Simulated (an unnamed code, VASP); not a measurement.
## One calculation of AlN, two programs

```
CELL_PARAMETERS angstrom
0.00000 2.15443 2.15443
2.15443 0.00000 2.15443
2.15443 2.15443 0.00000
ATOMIC_POSITIONS crystal
Al 0.00000 0.00000 0.00000
N 0.50000 0.50000 0.50000
```

Alike in both runs: task relaxation of cell and atoms; functional PBE; k mesh 17 × 17 × 17; occupations fermi-dirac, width 0.05 eV; no spin polarisation.

|  | VASP | unnamed code |
| --- | --- | --- |
| version | VASP 6.6.1 | unnamed code |
| potentials or method | VASP PAW PBE potentials, release 64 (Al, N) | PAW with the unnamed code's default frozen-core files, scalar-relativistic |
| plane-wave cutoff (eV) | 600 | 420 |
| valence electrons in the cell | 8 | 8 |

VASP gave:

- relaxed volume (Å³/atom): 8.42
- relaxed cell length with the largest relative difference (Å): 2.877
- energy change over the relaxation (meV/atom): -176

What did the unnamed code give for the same quantities?

Relaxed volume (Å³/atom): 8.43; relaxed cell length with the largest relative difference (Å): 2.878; energy change over the relaxation (meV/atom): -172.

Caveats: the volume moved by over 15 % (VASP). A k mesh can miss the band edges.

Time and hardware:

- unnamed code: 12 s of wall time on 1 thread of an Intel Xeon Platinum 8375C (Ice Lake), started by `dft run input.yaml --threads 1 --pin off --max-ram 2048MiB --backend cpu --events-out ev --progress --plain --runs-dir out`.

Each time is that of a single run on a shared host, so it is rough. The unnamed code's time covers its whole relaxation, of 8 steps. The unnamed code was a development build. These times show the scale of the cost.
